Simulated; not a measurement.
## Squeezing YS

```yaml
crystal:
  lattice:
    - [0.00000, 2.76250, 2.76250]
    - [2.76250, 0.00000, 2.76250]
    - [2.76250, 2.76250, 0.00000]
  atoms:
    - { symbol: Y, position: [0.50000, 0.50000, 0.50000] }
    - { symbol: S, position: [0.00000, 0.00000, 0.00000] }
```

The base volume is that of a database entry, with shape and atoms relaxed on PAW files at held volume, so it needn't be at zero pressure; the structure needn't be the stable phase, at rest or compressed.

Its volume is scaled, and at each volume shape and atoms are relaxed on PAW files; all methods then take that cell.

Computed with an electronic-structure code; functional PBE, scalar-relativistic. Settings: a Γ-centred 11×11×11 k mesh, Fermi–Dirac smearing of 0.05 eV, no spin polarisation. Methods: LAPW: all electrons, basis error target 1 meV/atom; PAW: frozen-core files, cutoff 420 eV.

Energies are extrapolated to zero smearing and count from the unscaled cell; pressure is positive in compression; gaps take the mesh and a band path. No temperature or zero-point motion is included.

```json
{"V/V0": "1.00", "V (Å³/atom)": "21.08", "P LAPW (GPa)": "0.27", "ΔE LAPW (eV/atom)": "0.000", "P PAW − LAPW (GPa)": "-0.01", "ΔE PAW − LAPW (meV/atom)": "0.0", "space group": "Fm-3m", "shortest distance (Å)": "2.762"}
{"V/V0": "0.85", "V (Å³/atom)": "17.92", "P LAPW (GPa)": "22.2", "ΔE LAPW (eV/atom)": "0.192", "P PAW − LAPW (GPa)": "-0.01", "ΔE PAW − LAPW (meV/atom)": "-0.1", "space group": "Fm-3m", "shortest distance (Å)": "2.617"}
{"V/V0": "0.75", "V (Å³/atom)": "15.81", "P LAPW (GPa)": "?", "ΔE LAPW (eV/atom)": "0.655", "P PAW − LAPW (GPa)": "-0.01", "ΔE PAW − LAPW (meV/atom)": "-0.3", "space group": "Fm-3m", "shortest distance (Å)": "2.510"}
{"V/V0": "0.55", "V (Å³/atom)": "11.59", "P LAPW (GPa)": "197.9", "ΔE LAPW (eV/atom)": "3.533", "P PAW − LAPW (GPa)": "-0.01", "ΔE PAW − LAPW (meV/atom)": "-0.6", "space group": "Fm-3m", "shortest distance (Å)": "2.263"}
```

**Question.** Give the missing entry: row "0.75", column "P LAPW (GPa)".

**Answer.** 50.8.

**Question.** From the table, what is the rise of the enthalpy H = E + pV up to the last row, and how stiff is the crystal between the last two rows?

**Answer.** ΔH = 3.533 eV + (197.9 GPa × 11.59 Å³ − 0.27 GPa × 21.08 Å³) × 0.006242 eV/(GPa·Å³) = 17.82 eV/atom, of which pV makes 80 %. The mean bulk modulus there is −ΔP/Δln V = 474 GPa.

**Question.** How do the Löwdin populations by LAPW change from the unscaled cell to the last row?

**Answer.** Y 4s 1.97 → 1.89, Y 4p 5.99 → 5.94, Y 4d 2.29 → 3.18, S 3s 1.61 → 1.36, S 3p 4.67 → 4.17 electrons an atom. These are projections on the shells that the free atoms fill; 0.08 e a cell lies outside them at the start and 0.11 e at the end.

Time and hardware: 8 timed runs behind this (inputs of 2 atoms) took 3.6 to 18 s of wall time each (median 9 s), on one thread of Arm Neoverse V1. Launch command: `dft run input.yaml --threads 1 --pin off --max-ram 2048MiB --backend cpu --events-out ev --progress --plain --runs-dir out`. The hosts were shared with other jobs. The program was a development build.
